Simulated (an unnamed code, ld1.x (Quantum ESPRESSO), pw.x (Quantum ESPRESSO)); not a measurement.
Si: does the PAW potential hold in the solid?

Si, PAW, made with ld1.x (Quantum ESPRESSO) 7.5 (PBE, scalar-relativistic). Core [Ne], reference 3s2 3p0.5 (charge +1.5). Waves: 3s (bound): rcut 1.25, rcutus 1.50 bohr; 3s channel at -0.7 Ry: rcut 1.25, rcutus 1.50 bohr; 3p (bound): rcut 1.65, rcutus 2.05 bohr; 3p channel at -0.85 Ry: rcut 1.65, rcutus 2.05 bohr. Local part: all-electron potential smoothed inside 1.15 bohr (lloc = -2). Core correction: Bessel-smoothed model core inside 0.80 bohr. Augmentation charge: PSQ, inside the norm-conserving radii.

Atomic tests: cutoffs needed: 15 Ry and 21 Ry (the cutoffs (Ry, on a coarse ladder) from which the occupation-weighted sum of valence levels, in a spherical-Bessel basis at the reference potential, stays within 10 and 1 mRy of its value at 400 Ry); ghost test: no extra level below or beside the all-electron valence levels (s, p, d, f tested) (spherical-Bessel basis up to 400 Ry, 20 bohr box); largest excitation error: -34 meV (all-electron minus pseudo) for 3s1 3p0, out of 7 test configurations.

Crystal test: bcc Si in pw.x 7.5, no spin, 15³ k-points, Fermi–Dirac smearing 0.01 Ry, cutoffs 40/320 Ry. The reference is all-electron LAPW (unnamed code) with the same functional, mesh and smearing; V0 and B0 come from Birch–Murnaghan fits to the pressures at five volumes. Errors are pseudo minus all-electron; Δ is the rms difference of the E(V) curves that follow from these fits, minima aligned, over ±6 % about the mean V0. Mesh and smearing are coarse, so the numbers serve the comparison and aren't converged zero-temperature values; the lattice is a test structure that the element need not adopt.

All-electron: a0 = 3.083 Å (V0 = 14.65 Å³/atom), B0 = 93.0 GPa.

How far does the potential miss the all-electron equation of state?

mean pressure error (GPa): +2.62; a0 (Å): 3.110; a0 error (%): +0.89; B0 error (%): -2.4; Δ (meV/atom): 8.0. This is a poor potential for the solid.

```json
{"V (Å³/atom)": "13.863", "P all-electron (GPa)": "5.77", "P pseudo (GPa)": "8.88"}
{"V (Å³/atom)": "14.228", "P all-electron (GPa)": "2.88", "P pseudo (GPa)": "5.72"}
{"V (Å³/atom)": "14.593", "P all-electron (GPa)": "0.35", "P pseudo (GPa)": "2.94"}
{"V (Å³/atom)": "14.958", "P all-electron (GPa)": "-1.86", "P pseudo (GPa)": "0.52"}
{"V (Å³/atom)": "15.323", "P all-electron (GPa)": "-3.80", "P pseudo (GPa)": "-1.61"}
```

At the middle volume, how do free energy and pressure move when the wave cutoff is lowered (ecutrho held at 320 Ry)?

| cutoff (Ry) | shift of F (meV/atom) | shift of P (GPa) |
| --- | --- | --- |
| 18 | +21.9 | -0.57 |
| 24 | +8.7 | -0.03 |
| 32 | +2.7 | -0.12 |

The run at the middle volume (120 k-points, 7 iterations) took about 7.5 s on one core of a shared host (Neoverse-V1, 32 threads, 247 GiB, load 22).
